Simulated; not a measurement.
An input:

```yaml
crystal:
  lattice:
    - [2.8730524617, 0.0, 0.0]
    - [-1.4365262309, 2.4881364182, 0.0]
    - [0.0, 0.0, 9.7984342135]
  atoms:
    - { symbol: Ta, position: [1.0, 1.0, 1.0] }
    - { symbol: Ta, position: [1.0, 1.0, 0.5] }
    - { symbol: Ta, position: [0.3333333333, 0.6666666667, 0.25] }
    - { symbol: Ta, position: [0.6666666667, 0.3333333333, 0.75] }
hamiltonian:
  xc: revpbe
  pseudopotentials:
    kind: paw
    paw:
      Ta: "pseudopotentials/Ta.paw"
basis:
  ecutwfc: 420
  fft_grid_basis: typed
kpoints:
  mp_grid: { grid: [14, 14, 4], shift: [0, 0, 0] }
magnetization:
  spin_polarized: false
scf:
  occupations: { method: fermi_dirac, width: 0.1 }
  lower_state_search: "off"
output:
  stress: true
```

Terminal output

```
Engine: dft, aarch64-unknown-linux-gnu
Pseudopotentials: kind: paw
Pseudopotential: Ta, paw, valence charge 13, recommended cutoff 420 eV (normal) 
Functional definition: revPBE
  parameter kappa = 1.245
  parameter beta = 0.06672455060314922
  exchange = pbe_x(kappa = kappa, mu = beta*pi^2/3)
  correlation = pbe_c(beta = beta)
Crystal: 4 atoms, lattice volume = 70.045 Å³
Basis set: ecut = 420 eV, 1377 PW (Γ)
Bands: 32, of which v1, the nominal top of the filled ones, is band 26 counted from 1 (25 counted from 0)
Symmetry: 24 space group operations
Space group: P63/mmc (ITA 194), of the structure as read, at distance tolerance 4.1e-5 Å
k-points: 72 of 784
Non-local potential: Ta, projectors of the file, l = 0: 3, l = 1: 2, l = 2: 2, l = 3: 1
PAW form: soft (Blöchl's): semilocal exchange-correlation on the pseudo side does not see the compensation charge
PAW frozen core: Ta, regenerated for the run's functional, and the local potential with it (the file was generated under x = pbe(κ = 0.804, μ = 0.2195149727645171), c = pbe(β = 0.06672455060314922))
PAW one-centre angular grid: Ta, 590 points (default); XC on 64 Gauss nodes
Initial density: superposition of atomic densities (neutral atoms: chi_scale 0, normalization atom), corrected by the library's trained network
Initial wavefunctions: pseudopotential atomic-orbital guess
Functional: x = revpbe(κ = 1.245, μ = 0.2195149727645171), c = pbe(β = 0.06672455060314922)
SCF iter   1: F=—  HF=-39763.521010 eV  |F-HF|=—  |Δ(HF+E_count)|=         —  Δρ=5.50e-3  dr2=4.06e-2  ethr=1.77e-3  ⟨swp⟩=4.4  Hψ=9001  notcnv=0
SCF iter   2: F=—  HF=-39763.517144 eV  |F-HF|=—  |Δ(HF+E_count)|=   3.87e-3  Δρ=2.70e-3  dr2=2.85e-3  ethr=7.81e-5  ⟨swp⟩=1.0  Hψ=2880  notcnv=0
SCF iter   3: F=—  HF=-39763.517138 eV  |F-HF|=—  |Δ(HF+E_count)|=   6.13e-6  Δρ=1.28e-3  dr2=7.50e-4  ethr=5.47e-6  ⟨swp⟩=1.0  Hψ=2306  notcnv=0
SCF iter   4: F=—  HF=-39763.517089 eV  |F-HF|=—  |Δ(HF+E_count)|=   4.91e-5  Δρ=1.63e-4  dr2=2.52e-5  ethr=1.44e-6  ⟨swp⟩=2.0  Hψ=2945  notcnv=0
SCF iter   5: F=—  HF=-39763.517086 eV  |F-HF|=—  |Δ(HF+E_count)|=   2.70e-6  Δρ=3.29e-5  dr2=1.90e-6  ethr=4.85e-8  ⟨swp⟩=2.1  Hψ=2950  notcnv=0
SCF iter   6: F=-39763.517086 eV  HF=-39763.517086 eV  |F-HF|=1.05e-9  |Δ(HF+E_count)|=   1.56e-7  Δρ=5.68e-6  dr2=1.37e-8  ethr=1.92e-10  ⟨swp⟩=3.4  Hψ=8941  notcnv=0
SCF 1 converged in 6 iterations: F = -39763.517086 eV  dr2 = 1.37e-8
SCF converged after 6 iterations
Free energy (F): -39763.517086 eV
Harris-Foulkes:  -39763.517086 eV  (|F-HF|=1.05e-9)
Internal energy: -39763.375721 eV  (E = F + TS)
E sigma→0 (E₀):  -39763.446403 eV
Entropy (-TS):   -0.141366 eV (-35.341 meV/atom)
Fermi energy:    19.744852 eV
--- Per-component energies (eV) ---
  E_band       = -376.195993
  E_kinetic    = 1471.365899
  E_local      = -2126.707810  (includes V_loc(G=0)·N_el)
  E_nonlocal   = 57.929675
  E_hartree    = 745.224262
  E_xc         = -877.087977
  E_vxc        = -818.981566  (∫ρ·V_xc dr)
  E_paw        = -33622.165212  (= ΣΔE_a)
  E_vpaw       = -450.251300  (= ΣTr[D̂ρ^β])
  E_aug_tail   = 0.000562  (compensation charges beyond the density's cutoff)
  E_ewald      = -5411.858033
  E_core_change = -0.077085  (= ΣΔE_core)
  E_smearing   = -0.141366  (= −TS)
  E_closure    = 0.000000  (closes the sum)
  Σ components = -39763.517086   (vs F -39763.517086, Δ=0.00e0)
--- Stress (GPa, compression-positive) ---
       17.938699       0.000000       0.000000
        0.000000      17.938699       0.000000
        0.000000       0.000000      18.199763
  P = ⅓ Tr σ = 18.0257 GPa (180.257 kbar)
```

Timing: the revPBE equation of state behind this (4 atoms in its input) took 3.9 s of wall time on 2 threads (processor not recorded). The program was a development build.
